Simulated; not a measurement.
# What a trial cell of LiGa relaxes into

All numbers below come from DFT PBE, scalar-relativistic, plane waves, PAW. Cutoff 420 eV, Γ-centred k mesh, Gaussian smearing, no spin polarisation in the final step.

A relaxed cell is given with its space group left out.

```
Li Ga
1.0
     4.54363    0.00000    0.00000
    -2.27181    3.93490    0.00000
     0.00000    0.00000    5.06756
Li Ga
2 2
Direct
  0.33333 0.66667 0.75000
  0.66667 0.33333 0.25000
  0.33333 0.66667 0.25000
  0.66667 0.33333 0.75000
```

The zero of energy is the elements' standard structures at the same level; no fitted shifts are applied.

(1) What space group does it have?

(2) What is its formation energy per atom?

(3) Is it a metal?

Answers

(1) P6_3/mmc (No. 194). Conventional cell: a = 4.544 Å, c = 5.068 Å. Li has 5 Ga at 2.53–2.62 Å; around Ga lie 5 Li at 2.53–2.62 Å.

(2) 0.25 eV/atom.

(3) Yes, bands cross the Fermi level on the 12×12×10 mesh.

The final run used a 12×12×10 mesh on its 4-atom cell and 0.10 eV smearing. The k mesh leaves about 4 meV/atom of noise in metals. The cell came from a trial start, so LiGa may not exist in this structure.

Cost: 3 runs of about 1.5 core-minutes in all, on Arm Neoverse V2 (shared hosts).